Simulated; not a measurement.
## Molecular dynamics of ThPb₃ in the AuCu3-type structure

Level of theory: DFT, PBE, scalar-relativistic, no spin polarisation; plane waves to 420 eV with PAW datasets, Γ-centred 2×2×3 mesh, 0.05 eV Gaussian smearing; PAW files: the program's generated set soft_2.

The start was a prototype's sites filled with these elements; the Crystallography Open Database holds the compound in this structure.

A 2×2×1 supercell of the relaxed crystal (16 atoms) starts from its ideal positions with Maxwell–Boltzmann velocities for 600 K; NVT with a Langevin thermostat, time step 2.0 fs.

```yaml
crystal:
  lattice:
    - [9.8393165372, 0.0, 0.0]
    - [0.0, 9.8393165372, 0.0]
    - [0.0, 0.0, 4.9196582686]
  atoms:
    - { symbol: Th, position: [0.0, 0.0, 0.0] }
    - { symbol: Pb, position: [0.0, 0.25, 0.5] }
    - { symbol: Pb, position: [0.25, 0.25, 0.0] }
    - { symbol: Pb, position: [0.25, 0.0, 0.5] }
    - { symbol: Th, position: [0.0, 0.5, 0.0] }
    - { symbol: Pb, position: [0.0, 0.75, 0.5] }
    - { symbol: Pb, position: [0.25, 0.75, 0.0] }
    - { symbol: Pb, position: [0.25, 0.5, 0.5] }
    - { symbol: Th, position: [0.5, 0.0, 0.0] }
    - { symbol: Pb, position: [0.5, 0.25, 0.5] }
    - { symbol: Pb, position: [0.75, 0.25, 0.0] }
    - { symbol: Pb, position: [0.75, 0.0, 0.5] }
    - { symbol: Th, position: [0.5, 0.5, 0.0] }
    - { symbol: Pb, position: [0.5, 0.75, 0.5] }
    - { symbol: Pb, position: [0.75, 0.75, 0.0] }
    - { symbol: Pb, position: [0.75, 0.5, 0.5] }
basis:
  ecutwfc: 420
  ecutrho_ratio: 4
kpoints:
  mp_grid: { grid: [2, 2, 3] }
hamiltonian:
  xc: pbe
scf:
  occupations: { method: gaussian, width: 0.05 }
output:
  forces: true
  stress: true
  eigenvalues: true
md:
  timestep: 2.0
  n_steps: 30
  ensemble: nvt_langevin
  temperature: 600
  initial_velocities: maxwell_boltzmann
  seed: 685027
```

Launched as:
```sh
dft run input.yaml --threads 8 --pin off --max-ram 12288MiB --backend cpu --events-out ev --progress --plain --runs-dir out
```

Problem. How do temperature, potential energy and pressure develop over the first steps?

Solution. Kinetic energy flows into the lattice: the temperature goes from 562 K to a minimum of 406 K at 52 fs and stands at 444 K after 60 fs, with the potential energy 38 meV/atom over the start. Starting from the bottom of their wells, the modes swing together and trade kinetic for potential energy, and the thermostat adds or takes energy besides: kinetic plus potential energy has changed by 23 meV/atom at the last step. On so few atoms its random kicks make the temperature jump from step to step. The run is far too short for thermal averages. The temperature counts 3N degrees of freedom, and the pressure holds the kinetic part.

```csv
t (fs),T (K),E_pot − E_pot(0) (meV/atom),P (GPa),rms shift (Å)
0.0,562,0.0,0.35,0.000
4.0,515,0.2,0.33,0.010
8.0,533,0.9,0.35,0.020
12.0,555,2.0,0.38,0.030
16.0,592,3.6,0.43,0.040
20.0,585,5.7,0.47,0.049
24.0,536,8.1,0.50,0.059
28.0,537,10.7,0.55,0.068
32.0,523,13.7,0.61,0.077
36.0,533,17.0,0.68,0.086
40.0,495,20.5,0.73,0.094
44.0,466,23.9,0.79,0.102
48.0,417,27.6,0.84,0.110
52.0,406,31.1,0.90,0.117
56.0,445,34.6,0.98,0.124
60.0,444,38.2,1.05,0.131
```

Positions (Å) and forces (eV/Å) at t = 52.0 fs:

```xyz
16
Lattice="9.839 0.000 0.000 0.000 9.839 0.000 0.000 0.000 4.920" Properties=species:S:1:pos:R:3:forces:R:3 pbc="T T T"
Th   -0.079    0.072   -0.052    0.586   -0.194    0.229
Pb   -0.082    2.384    2.408    0.560    0.510    0.081
Pb    2.598    2.480    0.052   -0.567   -0.355   -0.029
Pb    2.540    0.073    2.398   -0.309   -0.403    0.176
Th    0.062    4.927    0.029   -0.167   -0.277    0.050
Pb   -0.005    7.341    2.472    0.139    0.302   -0.066
Pb    2.469    7.374   -0.041   -0.021    0.284    0.197
Pb    2.483    4.842    2.540   -0.280    0.156   -0.387
Th    5.032   -0.033   -0.012   -0.252   -0.225    0.334
Pb    4.901    2.456    2.587    0.165   -0.142   -0.697
Pb    7.297    2.511   -0.126    0.322    0.156    0.692
Pb    7.478    0.146    2.583   -0.574   -0.778   -0.768
Th    4.898    4.883   -0.084    0.238    0.334    0.548
Pb    4.915    7.251    2.491    0.134    0.544   -0.275
Pb    7.409    7.356   -0.022   -0.012   -0.040    0.120
Pb    7.405    4.889    2.480    0.040    0.131   -0.205
```

No spin–orbit coupling, a notable omission for heavy elements. The k-mesh is coarse, so small energy differences aren't converged.

The run behind this (16 atoms in its input) took 4.6 min on 8 threads (processor not recorded). The program was a development build.
